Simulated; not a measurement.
Polymorphs of ZnPd4F3

These are results of DFT PBE, scalar-relativistic, plane waves, PAW, not measurements. Settings: cutoff 420 eV, Γ-centred meshes spaced at most about 0.3 Å⁻¹, and about 0.25 Å⁻¹ or finer for metals (2π included), Gaussian smearing. Spin is collinear in cells that carry moments; the others ran without spin or lost their moments.

The zero of energy is the elements' standard structures at the same level (F₂ as a molecule); no fitted shifts are applied.

Temperature and zero-point effects are left out. Larger cells and other orderings weren't all tried, so the list isn't exhaustive. For metals, differences of a few meV/atom aren't resolved. In Cmmm, P4/mmm at 14.2 Å³/atom, P6/mmm, P4/mmm at 15.2 Å³/atom an odd number of electrons in the primitive cell allows no gap without spin; a larger cell or a magnetic state could open one. A magnetic state wasn't ruled out in cells without spin, among them Cmmm, P4/mmm at 14.2 Å³/atom, P6/mmm, P4/mmm at 15.2 Å³/atom. Another magnetic order may lie lower.

Invented guesses were relaxed alike, and ends that match in structure, energy and magnetic state were merged. ΔE counts from the first row. Coordination counts F atoms around Pd and Zn (those within 1.25 times the shortest such distance or 1.15 times the sum of covalent radii; a plus sign parts nearer from farther groups; the shortest distance is added where it is long for a bond; a slash parts the counts of unlike sites).

```
#           reached from  type and space group  atoms  Å³/atom                                                   coordination  ΔE (meV/atom)  gap on mesh (eV)           moments
1    NaCu3O4 type (Cmmm)         Cmmm (No. 65)      8     15.0                                          Zn 8 from 3.5 Å, Pd 3              0              0.00              none
2  Ti3MoAs4 type (P-3m1)       P-3m1 (No. 164)      8     13.4               Zn 2+12 from 3.8 Å, Pd 3 from 2.5 Å/6 from 2.5 Å             44              0.00  parallel, 0.8 μB
3            random cell        P3m1 (No. 156)      8     14.1  Zn 3, Pd 3 from 2.4 Å/6 from 2.4 Å/6 from 3.2 Å/12 from 3.7 Å             61              0.00  parallel, 0.5 μB
4  EuCu4P3 type (P4/mmm)      P4/mmm (No. 123)      8     14.2                                      Zn 2+8 from 2.8 Å, Pd 2+2             63              0.00              none
5            random cell      P6/mmm (No. 191)      8     14.5                            Zn 6 from 2.7 Å, Pd 2/12 from 3.5 Å             74              0.00              none
6            random cell      P4/mmm (No. 123)      8     15.2                                          Zn 4, Pd 3 from 2.4 Å            105              0.00              none
```

The lowest: Space group Cmmm (No. 65), orthorhombic, a = 6.423 Å, b = 12.567 Å, c = 2.970 Å. Zn has 8 Pd at 2.54 Å and 2 Zn at 2.97 Å; Pd has 3 F at 2.29–2.35 Å and 2 Zn at 2.54 Å; F on a site of symmetry m2m has 4 Pd at 2.29–2.33 Å; around F on a site of symmetry mmm lie 4 Pd at 2.35 Å. Its energy over the elements is −0.50 eV/atom. A negative formation energy is needed for stability but isn't enough: competing phases decide. An observed structure of this formula, if there is one, may be missing.

```
CELL_PARAMETERS angstrom
3.21145 -6.28359 0.00000
3.21145 6.28359 0.00000
0.00000 0.00000 2.97022
ATOMIC_POSITIONS crystal
Zn 0.00000 0.00000 0.50000
Pd 0.33785 0.09841 0.00000
Pd 0.90159 0.66215 0.00000
Pd 0.09841 0.33785 0.00000
Pd 0.66215 0.90159 0.00000
F 0.26830 0.73170 0.00000
F 0.73170 0.26830 0.00000
F 0.50000 0.50000 0.00000
```

The second: Space group P-3m1 (No. 164), trigonal, a = 2.859 Å, c = 15.116 Å. Zn has 6 Pd at 2.59 Å and 6 Zn at 2.86 Å; around Pd on its first site lie 3 F at 2.48 Å, 3 Zn at 2.59 Å and 6 Pd at 2.86 Å; Pd on its second site is surrounded by 6 F at 2.48–2.49 Å and 6 Pd at 2.86 Å; F on a site of symmetry -3m is surrounded by 6 Pd at 2.48 Å and 6 F at 2.86 Å; 1 more site not described. Counting F atoms around Pd and Zn, the first has Zn 8 from 3.5 Å, Pd 3 and the second has Zn 2+12 from 3.8 Å, Pd 3 from 2.5 Å/6 from 2.5 Å. Cells relaxed within their symmetry can be saddle points.

```
Zn Pd F
1.0
     2.85881    0.00000    0.00000
    -1.42940    2.47580    0.00000
     0.00000    0.00000   15.11597
Zn Pd F
1 4 3
Cartesian
  0.0000 0.0000 0.0000
  0.0000 1.6505 13.1245
  1.4294 0.8253 1.9915
  0.0000 1.6505 5.7116
  1.4294 0.8253 9.4044
  0.0000 0.0000 7.5580
  0.0000 0.0000 3.8462
  0.0000 0.0000 11.2697
```

Some candidate types were left out of the draw beforehand, so a known form may be missing.
